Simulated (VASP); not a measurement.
# SiC, deformation potentials: which settings are enough?

SiC, P6_3mc (no. 186), 4 atoms in the cell. LDA, deformation potentials by finite strains; PAW potentials Si, C (LDA set). VASP 6.6.1.

Wanted: gap deformation potential per relative change of volume within 0.05 eV; gap deformation potential per strain xx, mean over the states that are equal without strain within 0.05 eV.

Strains: hydrostatic, xx.

The series start from Step (strain, or relative change of volume): 0.01; Cutoff ENCUT (eV): 520; Mesh of the SCF: 8x8x5; SCF threshold EDIFF (eV): 1e-8; PREC: Accurate. Each series keeps the choices made before it, and each single choice may use up half of a tolerance. Times cover all steps of a run.

## Step (strain, or relative change of volume)

| Step (strain, or relative change of volume) | Gap deformation potential per relative change of volume (eV) | Gap deformation potential per strain xx, mean over the states that are equal without strain (eV) |
|---|---|---|
| 0.04 | 1.658 | 4.282 |
| 0.02 | 1.658 | 4.747 |
| 0.01 | 1.645 | 5.452 |
| 0.005 (reference) | 1.660 | 5.447 |

## Cutoff ENCUT (eV)

| Cutoff ENCUT (eV) | Gap deformation potential per relative change of volume (eV) | Gap deformation potential per strain xx, mean over the states that are equal without strain (eV) |
|---|---|---|
| 280 | 3.400 | 7.236 |
| 340 | 1.515 | 5.333 |
| 400 | 1.580 | 5.424 |
| 520 | 1.645 | 5.452 |
| 640 (reference) | 1.640 | 5.446 |

## Mesh of the SCF

| Mesh of the SCF | Gap deformation potential per relative change of volume (eV) | Gap deformation potential per strain xx, mean over the states that are equal without strain (eV) |
|---|---|---|
| 3x3x2 | 1.705 | 4.274 |
| 4x4x3 | 1.670 | 5.418 |
| 6x6x3 | 1.655 | 5.447 |
| 8x8x5 | 1.645 | 5.452 |
| 11x11x6 (reference) | 1.655 | 5.457 |

## SCF threshold EDIFF (eV)

| SCF threshold EDIFF (eV) | Gap deformation potential per relative change of volume (eV) | Gap deformation potential per strain xx, mean over the states that are equal without strain (eV) | Time (s) |
|---|---|---|---|
| 0.0001 | 1.665 | 5.458 | 161 |
| 1e-5 | 1.660 | 5.433 | 156 |
| 1e-6 | 1.660 | 5.437 | 157 |
| 1e-8 (reference) | 1.655 | 5.447 | 160 |

## PREC

| PREC | Gap deformation potential per relative change of volume (eV) | Gap deformation potential per strain xx, mean over the states that are equal without strain (eV) | Time (s) |
|---|---|---|---|
| Accurate | 1.665 | 5.458 | 161 |
| Normal | 1.665 | 5.460 | 162 |

## Question

The rows run from the loosest to the tightest (no order: PREC). For each series: choose the loosest value from which every tighter one stays within half of the tolerance; where there is no order, keep the first row unless others stay within half of the tolerance and take at least 30 % less time, and then take the fastest.

## Answer

- Step (strain, or relative change of volume): 0.01
- Cutoff ENCUT (eV): 520
- Mesh of the SCF: 6x6x3
- SCF threshold EDIFF (eV): 0.0001
- PREC: Accurate

## All choices together

| Input | Gap deformation potential per relative change of volume (eV) | Gap deformation potential per strain xx, mean over the states that are equal without strain (eV) | Time (s) |
|---|---|---|---|
| default ENCUT, PREC, EDIFF and LASPH (naive) | 1.600 | 5.442 | 171 |
| chosen settings | 1.665 | 5.458 | 161 |
| reference settings throughout | 1.650 | 5.447 | 569 |

The tolerance is met.

## The input

INCAR.step1:
```
ALGO = Normal ; EDIFF = 1E-8
EDIFFG = -0.001 ; EFERMI = MIDGAP
ENCUT = 520 ; GGA = CA
IBRION = 2 ; ISIF = 3
ISMEAR = 0 ; LASPH = T
LCHARG = F ; LREAL = F
LWAVE = F ; NELM = 100
NSW = 60 ; PREC = Accurate
SIGMA = 0.01
```

INCAR.step2, as INCAR.step1 but for:
```
- EDIFFG = -0.001
- IBRION = 2
- ISIF = 3
- NSW = 60
+ ISYM = 0
+ NBANDS = 16
```

INCAR.step3, as INCAR.step2 but for:
```
- EDIFF = 1E-8
- ISYM = 0
- NBANDS = 16
+ EDIFF = 1E-4
+ EDIFFG = -0.001
+ IBRION = 2
+ ISIF = 2
+ NSW = 40
```

INCAR.step4, as INCAR.step3 but for:
```
- EDIFFG = -0.001
- IBRION = 2
- ISIF = 2
- NSW = 40
+ ICORELEVEL = 1
+ NBANDS = 16
```

KPOINTS.step1:
```
k-points
0
Gamma
  11 11 6
```

KPOINTS.step2:
```
k-points
0
Gamma
  10 10 6
```

KPOINTS.step3:
```
Automatic mesh
0
Gamma
  6 6 3
  0 0 0
```

KPOINTS_OPT:
```
Gamma, valence top, conduction bottom
5
Reciprocal
 0.0000000000  0.0000000000  0.0000000000 1
 0.0000000000  0.0000000000  0.0000000000 1
 0.3000000000  0.3000000000  0.0000000000 1
-0.3000000000 -0.4000000000  0.0000000000 1
 0.4000000000  0.3000000000  0.0000000000 1
```

POSCAR.step1:
```
SiC
1.0
    3.0760000000      0.0000000000      0.0000000000
   -1.5380000000      2.6638941420      0.0000000000
    0.0000000000      0.0000000000      5.0480000000
Si C
2 2
Direct
    0.6666666667      0.3333333333      0.5000000000
    0.3333333333      0.6666666667      0.0000000000
    0.6666666667      0.3333333333      0.8850000000
    0.3333333333      0.6666666667      0.3850000000
```

POSCAR.step2:
```
Si C
 1.0000000000000000
     3.0580970608647715    0.0000000000000000    0.0000000000000000
    -1.5290485304323858    2.6483897419071987   -0.0000000000000000
    -0.0000000000000000    0.0000000000000000    5.0190712447883783
 Si  C
   2   2
Direct
  0.6666666667000030  0.3333333332999970  0.5046001946691100
  0.3333333332999970  0.6666666667000030  0.0046001946691101
  0.6666666667000030  0.3333333332999970  0.8803998053308880
  0.3333333332999970  0.6666666667000030  0.3803998053308879
```

POSCAR.step3:
```
Si C
 1.0000000000000000
     3.0479203745619161    0.0000000000000000    0.0000000000000000
    -1.5239601872809581    2.6395764730427147   -0.0000000000000000
    -0.0000000000000000    0.0000000000000000    5.0023688600787679
 Si  C
   2   2
Direct
  0.6666666667000030  0.3333333332999970  0.5046001946691100
  0.3333333332999970  0.6666666667000030  0.0046001946691101
  0.6666666667000030  0.3333333332999970  0.8803998053308881
  0.3333333332999970  0.6666666667000030  0.3803998053308880
```

POSCAR.step4:
```
Si C
   1.00000000000000
     3.0479203745619161    0.0000000000000000    0.0000000000000000
    -1.5239601872809581    2.6395764730427147    0.0000000000000000
     0.0000000000000000    0.0000000000000000    5.0023688600787679
  Si              C
     2     2
Direct
     0.6666666667000030    0.3333333332999970    0.5045770608441552
     0.3333333332999970    0.6666666667000030    0.0045770608441552
     0.6666666667000030    0.3333333332999970    0.8804229391558428
     0.3333333332999970    0.6666666667000030    0.3804229391558428
```

POSCAR.step5:
```
Si C
 1.0000000000000000
     3.0683077260553202    0.0000000000000000    0.0000000000000000
    -1.5341538630276601    2.6572324373516172   -0.0000000000000000
    -0.0000000000000000    0.0000000000000000    5.0358293970079000
 Si  C
   2   2
Direct
  0.6666666667000030  0.3333333332999970  0.5046001946691100
  0.3333333332999970  0.6666666667000030  0.0046001946691101
  0.6666666667000030  0.3333333332999970  0.8803998053308881
  0.3333333332999970  0.6666666667000030  0.3803998053308879
```

POSCAR.step6:
```
Si C
   1.00000000000000
     3.0683077260553202    0.0000000000000000    0.0000000000000000
    -1.5341538630276601    2.6572324373516172    0.0000000000000000
     0.0000000000000000    0.0000000000000000    5.0358293970079000
  Si              C
     2     2
Direct
     0.6666666667000030    0.3333333332999970    0.5045564650804146
     0.3333333332999970    0.6666666667000030    0.0045564650804146
     0.6666666667000030    0.3333333332999970    0.8804435349195834
     0.3333333332999970    0.6666666667000030    0.3804435349195834
```

POSCAR.step7:
```
Si C
 1.0000000000000000
     3.0275160902561238    0.0000000000000000    0.0000000000000000
    -1.5137580451280619    2.6483897419071987    0.0000000000000000
     0.0000000000000000    0.0000000000000000    5.0190712447883783
 Si  C
   2   2
Direct
  0.6666666667000031  0.3333333332999970  0.5046001946691100
  0.3333333332999970  0.6666666667000030  0.0046001946691101
  0.6666666667000031  0.3333333332999970  0.8803998053308880
  0.3333333332999970  0.6666666667000030  0.3803998053308879
```

POSCAR.step8:
```
Si C
   1.00000000000000
     3.0275160902561238    0.0000000000000000    0.0000000000000000
    -1.5137580451280619    2.6483897419071987    0.0000000000000000
     0.0000000000000000    0.0000000000000000    5.0190712447883783
  Si              C
     2     2
Direct
     0.6665760703026559    0.3331521405053031    0.5048681881290896
     0.3334239296973440    0.6668478594946968    0.0048681881290897
     0.6657837607705523    0.3315675214410962    0.8801318118709084
     0.3342162392294475    0.6684324785589039    0.3801318118709082
```

POSCAR.step9:
```
Si C
 1.0000000000000000
     3.0886780314734192    0.0000000000000000    0.0000000000000000
    -1.5443390157367096    2.6483897419071987    0.0000000000000000
     0.0000000000000000    0.0000000000000000    5.0190712447883783
 Si  C
   2   2
Direct
  0.6666666667000030  0.3333333332999970  0.5046001946691100
  0.3333333332999970  0.6666666667000030  0.0046001946691101
  0.6666666667000030  0.3333333332999970  0.8803998053308880
  0.3333333332999970  0.6666666667000030  0.3803998053308879
```

POSCAR.step10:
```
Si C
   1.00000000000000
     3.0886780314734192    0.0000000000000000    0.0000000000000000
    -1.5443390157367096    2.6483897419071987    0.0000000000000000
     0.0000000000000000    0.0000000000000000    5.0190712447883783
  Si              C
     2     2
Direct
     0.6667199473622923    0.3334398946245758    0.5042933392997228
     0.3332800526377074    0.6665601053754238    0.0042933392997227
     0.6675416756071374    0.3350833511142661    0.8807066607002753
     0.3324583243928625    0.6649166488857340    0.3807066607002754
```

Commands (each step's output is kept before the next begins):
```
cat potpaw_LDA.64/Si/POTCAR potpaw_LDA.64/C/POTCAR > POTCAR
cp INCAR.step1 INCAR
cp KPOINTS.step1 KPOINTS
cp POSCAR.step1 POSCAR
mpirun -np 2 vasp_std > vasp.out
cp CONTCAR POSCAR
cp INCAR.step2 INCAR
cp KPOINTS.step2 KPOINTS
cp POSCAR.step2 POSCAR
mpirun -np 2 vasp_std > vasp.out
cp INCAR.step3 INCAR
cp KPOINTS.step3 KPOINTS
cp POSCAR.step3 POSCAR
mpirun -np 2 vasp_std > vasp.out
cp INCAR.step4 INCAR
cp POSCAR.step4 POSCAR
mpirun -np 2 vasp_std > vasp.out
cp INCAR.step3 INCAR
cp POSCAR.step5 POSCAR
mpirun -np 2 vasp_std > vasp.out
cp INCAR.step4 INCAR
cp POSCAR.step6 POSCAR
mpirun -np 2 vasp_std > vasp.out
cp INCAR.step3 INCAR
cp POSCAR.step7 POSCAR
mpirun -np 2 vasp_std > vasp.out
cp INCAR.step4 INCAR
cp POSCAR.step8 POSCAR
mpirun -np 2 vasp_std > vasp.out
cp INCAR.step3 INCAR
cp POSCAR.step9 POSCAR
mpirun -np 2 vasp_std > vasp.out
cp INCAR.step4 INCAR
cp POSCAR.step10 POSCAR
mpirun -np 2 vasp_std > vasp.out
```

The naive input happens to agree within the tolerance here, in 171 s.

Limits: Shifts of single edges take the deepest core levels as the reference, which a strain moves a little too; edges are followed at points of the search mesh, which may miss the true minimum.

The chosen input took VASP 6.6.1 161 s on 2 cores (Intel Xeon Platinum 8488C (Sapphire Rapids)), a shared host.

## An input that fails: strain step below the numerical noise

It runs to its end, but against the unchanged starting input it is off by 0.855 eV in the gap deformation potential per relative change of volume, 14.131 eV in the gap deformation potential per strain xx, mean over the states that are equal without strain.

Step (strain; for the hydrostatic kind the relative change of volume): 0.01 becomes 2e-5.

Changes against the starting input:
```
(POSCAR.step10)
-     3.0886780314734192    0.0000000000000000    0.0000000000000000
-    -1.5443390157367096    2.6483897419071987    0.0000000000000000
+     3.0581582228059885    0.0000000000000000    0.0000000000000000
+    -1.5290791114029942    2.6483897419071987    0.0000000000000000
-     0.6667488277135214    0.3334976553270341    0.5043196239225521
-     0.3332511722864785    0.6665023446729659    0.0043196239225520
-     0.6675162089471420    0.3350324177942754    0.8806803760774459
-     0.3324837910528579    0.6649675822057246    0.3806803760774460
+     0.6666681487129945    0.3333362973259801    0.5045900751264016
+     0.3333318512870055    0.6666637026740199    0.0045900751264017
+     0.6666684525809250    0.3333369050618410    0.8804099248735964
+     0.3333315474190750    0.6666630949381589    0.3804099248735964
(POSCAR.step3)
-     3.0479203745619161    0.0000000000000000    0.0000000000000000
-    -1.5239601872809581    2.6395764730427147   -0.0000000000000000
-    -0.0000000000000000    0.0000000000000000    5.0023688600787679
+     3.0580766736189902    0.0000000000000000    0.0000000000000000
+    -1.5290383368094951    2.6483720860344389   -0.0000000000000000
+    -0.0000000000000000    0.0000000000000000    5.0190377844249481
-  0.6666666667000030  0.3333333332999970  0.5046001946691100
-  0.3333333332999970  0.6666666667000030  0.0046001946691101
-  0.6666666667000030  0.3333333332999970  0.8803998053308881
-  0.3333333332999970  0.6666666667000030  0.3803998053308880
+  0.6666666667000029  0.3333333332999970  0.5046001946691100
+  0.3333333332999970  0.6666666667000029  0.0046001946691101
+  0.6666666667000029  0.3333333332999970  0.8803998053308880
+  0.3333333332999970  0.6666666667000029  0.3803998053308879
(POSCAR.step4)
-     3.0479203745619161    0.0000000000000000    0.0000000000000000
-    -1.5239601872809581    2.6395764730427147    0.0000000000000000
-     0.0000000000000000    0.0000000000000000    5.0023688600787679
+     3.0580766736189902    0.0000000000000000    0.0000000000000000
+    -1.5290383368094951    2.6483720860344389    0.0000000000000000
+     0.0000000000000000    0.0000000000000000    5.0190377844249481
(POSCAR.step5)
-     3.0683077260553202    0.0000000000000000    0.0000000000000000
-    -1.5341538630276601    2.6572324373516172   -0.0000000000000000
-    -0.0000000000000000    0.0000000000000000    5.0358293970079000
+     3.0581174482464686    0.0000000000000000    0.0000000000000000
+    -1.5290587241232343    2.6484073978976648   -0.0000000000000000
+    -0.0000000000000000    0.0000000000000000    5.0191047053748790
-  0.6666666667000030  0.3333333332999970  0.5046001946691100
-  0.3333333332999970  0.6666666667000030  0.0046001946691101
-  0.6666666667000030  0.3333333332999970  0.8803998053308881
-  0.3333333332999970  0.6666666667000030  0.3803998053308879
+  0.6666666667000029  0.3333333332999970  0.5046001946691100
+  0.3333333332999970  0.6666666667000029  0.0046001946691101
+  0.6666666667000029  0.3333333332999970  0.8803998053308881
+  0.3333333332999970  0.6666666667000029  0.3803998053308879
(POSCAR.step6)
-     3.0683077260553202    0.0000000000000000    0.0000000000000000
-    -1.5341538630276601    2.6572324373516172    0.0000000000000000
-     0.0000000000000000    0.0000000000000000    5.0358293970079000
+     3.0581174482464686    0.0000000000000000    0.0000000000000000
+    -1.5290587241232343    2.6484073978976648    0.0000000000000000
+     0.0000000000000000    0.0000000000000000    5.0191047053748790
-     0.6666666667000030    0.3333333332999970    0.5045849197152046
-     0.3333333332999970    0.6666666667000030    0.0045849197152046
-     0.6666666667000030    0.3333333332999970    0.8804150802847934
-     0.3333333332999970    0.6666666667000030    0.3804150802847934
+     0.6666666667000030    0.3333333332999970    0.5046001946691092
+     0.3333333332999970    0.6666666667000030    0.0046001946691092
+     0.6666666667000030    0.3333333332999970    0.8803998053308888
+     0.3333333332999970    0.6666666667000030    0.3803998053308888
(POSCAR.step7)
-     3.0275160902561238    0.0000000000000000    0.0000000000000000
-    -1.5137580451280619    2.6483897419071987    0.0000000000000000
+     3.0580358989235541    0.0000000000000000    0.0000000000000000
+    -1.5290179494617770    2.6483897419071987    0.0000000000000000
-  0.6666666667000031  0.3333333332999970  0.5046001946691100
+  0.6666666667000030  0.3333333332999970  0.5046001946691100
-  0.6666666667000031  0.3333333332999970  0.8803998053308880
+  0.6666666667000030  0.3333333332999970  0.8803998053308880
(POSCAR.step8)
-     3.0275160902561238    0.0000000000000000    0.0000000000000000
-    -1.5137580451280619    2.6483897419071987    0.0000000000000000
+     3.0580358989235541    0.0000000000000000    0.0000000000000000
+    -1.5290179494617770    2.6483897419071987    0.0000000000000000
-     0.6665402267722883    0.3330804534445677    0.5048930210993554
-     0.3334597732277116    0.6669195465554322    0.0048930210993554
-     0.6658161469325781    0.3316322937651472    0.8801069789006426
-     0.3341838530674220    0.6683677062348530    0.3801069789006427
+     0.6666666667000030    0.3333333332999970    0.5046001946691092
+     0.3333333332999970    0.6666666667000030    0.0046001946691092
+     0.6666666667000030    0.3333333332999970    0.8803998053308888
+     0.3333333332999970    0.6666666667000030    0.3803998053308888
(POSCAR.step9)
-     3.0886780314734192    0.0000000000000000    0.0000000000000000
-    -1.5443390157367096    2.6483897419071987    0.0000000000000000
+     3.0581582228059885    0.0000000000000000    0.0000000000000000
+    -1.5290791114029942    2.6483897419071987    0.0000000000000000
```
